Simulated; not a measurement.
All numbers below come from DFT PBE, scalar-relativistic, plane waves, PAW. Cutoff 420 eV, Γ-centred meshes of about 0.25 Å⁻¹ or finer for metals and 0.3 Å⁻¹ for insulators (2π included), Gaussian smearing. No spin polarisation.

Relaxed structures of WS2F, with energies over the first row. Coordination counts F or S atoms around W (for each partner element, those within 1.25 times its shortest distance or 1.15 times the sum of covalent radii, where it is the nearest in units of that sum or under 1.3; a plus sign parts groups by distance over the sum of covalent radii).

```
#    form             sites  V (Å³/atom)  coordination  ΔE (meV/atom)
1    Cmcm  W 4c; S 8f; F 4c         29.5           W 5              0
2  P4/mmm  W 1c; S 2f; F 1d         21.9           W 6            271
```

A further structure, relaxed alike:

```
W S F
1.0
     4.86899    0.00000    0.00000
     0.00000    4.86899    0.00000
     0.00000    0.00000    7.87705
W S F
2 4 2
Cartesian
  0.0000 2.4345 7.3299
  2.4345 0.0000 0.5471
  0.0000 2.4345 5.2075
  2.4345 0.0000 2.6695
  2.4345 2.4345 0.0000
  0.0000 0.0000 0.0000
  2.4345 0.0000 6.4336
  0.0000 2.4345 1.4434
```

Question: Where does it fall in the ranking, and at what energy?

Answer: It is the highest, 291 meV/atom above row 1, with space group P4/nmm (No. 129) and 23.3 Å³/atom. Counting F or S atoms around W, this cell has W 1+5 and row 1 has W 5. W has 1 F at 1.99 Å, 1 S at 2.12 Å and 4 S at 2.50 Å; S on a site of symmetry 4mm has 1 W at 2.12 Å; S on a site of symmetry -4m2 is surrounded by 4 W at 2.50 Å and 4 F at 2.83 Å; F has 1 W at 1.99 Å and 4 S at 2.83 Å.

For metals, differences of a few meV/atom aren't resolved. Weakly bound directions are ill-defined at this level, which has no dispersion term (Cmcm, P4/nmm), and this can change margins and order among such cells. Spin–orbit coupling, which can matter for W, is left out. In P4/mmm an odd number of electrons in the primitive cell allows no gap without spin; a larger cell or a magnetic state could open one. A magnetic state wasn't ruled out in cells without spin, among them P4/nmm. With atoms moved at random, row 1 came back. Row 2 and the further cell had no clear such test and can be saddle points.

Cost: 3 of the runs behind this (PBE cell relaxation; inputs of 4 to 8 atoms) needed 43 s to 4.9 min of wall time each, on one thread of Arm Neoverse V1. Launch command: `dft run input.yaml --threads 1 --pin off --max-ram 2560MiB --backend cpu --events-out ev --progress --plain --runs-dir out`. The hosts were shared with other jobs. The program was a development build.
